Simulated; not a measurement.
## Sc₂AlN₂: competing structures

Method: DFT PBE, scalar-relativistic, plane waves, PAW. All cells share a 420 eV cutoff and Γ-centred k meshes spaced at most about 0.3 Å⁻¹ (about 0.25 or finer for metals, 2π included). No spin polarisation.

The zero of energy is the elements' standard structures at the same level (N₂ as a molecule); no fitted shifts are applied.

All energies are static (0 K, no zero-point motion). Larger cells and other orderings weren't all tried, so the list isn't exhaustive. A magnetic state wasn't ruled out in cells without spin, among them I4/mmm, P3m1 at 12.6 Å³/atom, P3m1 at 12.7 Å³/atom.

Invented guesses were relaxed alike, and ends that match in structure were merged. ΔE counts from the first row. Coordination counts N atoms around Al and Sc (those within 1.25 times the shortest such distance or 1.15 times the sum of covalent radii; a plus sign parts nearer from farther groups; a slash parts the counts of unlike sites). The ends were matched against large subsets of the Crystallography Open Database and the Materials Project, so a missing match doesn't prove that a structure is unreported.

```tsv
#	reached from	type and space group	atoms	Å³/atom	coordination	ΔE (meV/atom)	gap on mesh (eV)	in databases
1	Sc2BC2 type (I4/mmm)	I4/mmm (No. 139)	5	12.5	Sc 5, Al 2	0	0.00	no match
2	Mg2ZnAs2 type (P3m1)	P3m1 (No. 156)	5	12.6	Sc 3/6, Al 3	43	0.00	no match
3	random cell	P3m1 (No. 156)	5	12.7	Sc 3/3+3, Al 3	129	0.00	no match
```

The lowest: Space group I4/mmm (No. 139), tetragonal, a = 3.204 Å, c = 12.192 Å. Around Sc lie 5 N at 2.18–2.27 Å and 4 Al at 3.00 Å; Al has 2 N at 1.96 Å and 8 Sc at 3.00 Å; N is surrounded by 1 Al at 1.96 Å and 5 Sc at 2.18–2.27 Å. Its energy over the elements is −1.42 eV/atom. A negative formation energy is needed for stability but isn't enough: competing phases decide. An observed structure of this formula, if there is one, may be missing.

```
Sc Al N
1.0
    -1.60194    1.60194    6.09576
     1.60194   -1.60194    6.09576
     1.60194    1.60194   -6.09576
Sc Al N
2 1 2
Cartesian
  0.0000 0.0000 8.0557
  0.0000 0.0000 4.1358
  0.0000 0.0000 0.0000
  0.0000 0.0000 10.2359
  0.0000 0.0000 1.9556
```

The second: Space group P3m1 (No. 156), trigonal, a = 3.129 Å, c = 7.430 Å. Around Sc on its first site lie 3 N at 2.20 Å, 3 N at 2.34 Å, 3 Al at 3.03 Å and 9 Sc at 3.10–3.13 Å; Sc on its second site has 3 N at 2.21 Å, 3 Al at 3.06 Å and 9 Sc at 3.10–3.13 Å; around Al lie 3 N at 2.04 Å and 6 Sc at 3.03–3.06 Å; N on its first site is surrounded by 3 Al at 2.04 Å and 3 Sc at 2.34 Å; 1 more site not described. Counting N atoms around Al and Sc, the first has Sc 5, Al 2 and the second has Sc 3/6, Al 3. Cells relaxed within their symmetry can be saddle points. Some types were kept out of the candidates beforehand, so the set may lack a known form.
